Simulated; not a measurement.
# Relaxing LiC₃

Level of theory: DFT PBE, scalar-relativistic, plane waves, PAW. Cutoff 420 eV, Γ-centred k mesh, Gaussian smearing, no spin polarisation in the final step.

The start puts LiC₃ on the ReO3 structure type (Pm-3m, No. 221), with Li in place of Re, C in place of O, at a guessed volume.

```
CELL_PARAMETERS angstrom
3.53018 0.00000 0.00000
0.00000 3.53018 0.00000
0.00000 0.00000 3.53018
ATOMIC_POSITIONS crystal
Li 0.00000 0.00000 0.00000
C 0.50000 0.00000 0.00000
C 0.00000 0.50000 0.00000
C 0.00000 0.00000 0.50000
```

Steps on the 14×14×14 mesh (4 atoms). 5 of 7 steps are shown, and the free energy counts from the last. Trial steps that were taken back and renewals of the plane-wave basis can be among the rows.

| step | ΔF (meV/atom) | V (Å³/atom) | P (GPa) |
| --- | --- | --- | --- |
| 1 | 2.6 | 11.00 | 2.26 |
| 2 | 1.3 | 11.13 | 1.41 |
| 3 | 0.7 | 11.36 | 0.05 |
| 5 | 0.0 | 11.37 | 0.07 |
| 7 | 0.0 | 11.38 | 0.00 |

A final relaxation ran on a 14×14×14 mesh. The relaxed crystal, Pm-3m (No. 221):

```
Li C
1.0
     3.57064    0.00000    0.00000
     0.00000    3.57064    0.00000
     0.00000    0.00000    3.57064
Li C
1 3
Direct
  0.00000 0.00000 0.00000
  0.50000 0.00000 0.00000
  0.00000 0.50000 0.00000
  0.00000 0.00000 0.50000
```

| Item | Value |
| --- | --- |
| Volume per atom | 11.38 Å³ |
| Density | 1.57 g/cm³ |
| Energy over the elements | 3.93 eV/atom |
| Gap on the 14×14×14 mesh | 0 eV (a metal) |

Energies over the elements count from the elements' standard structures at the same level, with no empirical corrections.

The final run used a 14×14×14 mesh on its 4-atom cell and 0.10 eV smearing. For metals, differences of a few meV/atom aren't resolved.

A structure relaxed within its symmetry needn't be a true minimum.

Cost: 2 runs of about 0.44 core-minutes in all, on Arm Neoverse V1 (shared hosts).